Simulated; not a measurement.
**Notes on LiSnAs**

```yaml
crystal:
  lattice:
    - [0.00668, 3.14879, 3.20173]
    - [3.17713, 0.01231, 3.19609]
    - [3.17740, 3.14343, 0.01204]
  atoms:
    - { symbol: Sn, position: [0.93542, 0.95790, 0.07874] }
    - { symbol: As, position: [0.78438, 0.76427, 0.73671] }
    - { symbol: Li, position: [0.42387, 0.43270, 0.61924] }
```

Method: PBE, no spin polarisation; PAW, plane waves to 420 eV, 5×5×5 (shifted by 0.5, 0.5, 0.5 steps) mesh, fermi-dirac occupations (width 0.1 eV), atoms fixed.

(1) Which element gives electrons and which takes them?

(2) Is the cell too large or too small?

(3) Which atom feels the largest force, and which way?

(4) Metal or insulator?

Origin: a known structure type with other elements, at an estimated volume, so it need not be a known compound. Caveats: the k mesh is coarse if the cell is a metal; atoms or cell far from equilibrium.

Answers

(1) Bader charges in e: Li +0.84, Sn +0.24, As -1.09. In the mean Li gives up most and As takes most.

(2) The pressure is 13.6 GPa (compression positive), so with the atoms held at these fractions the cell would first expand; the forces are large, so a full relaxation may end otherwise. The principal stresses 6.8, 10.2, 23.9 GPa differ, so its shape would change too.

(3) The largest is on As2: 2.33 eV/Å, components (0.93, 0.61, -2.04). It makes 115° with the line to a nearest neighbour, Li3 at 2.38 Å.

(4) It is a metal, with about 0.66 states/eV a cell as the mean within 0.25 eV of the Fermi level, mostly Sn p (40 %) and As p (29 %).

Cost: the run behind this (3 atoms in its input) took 41 s (wall time) on one thread (processor not recorded). The program was a development build.
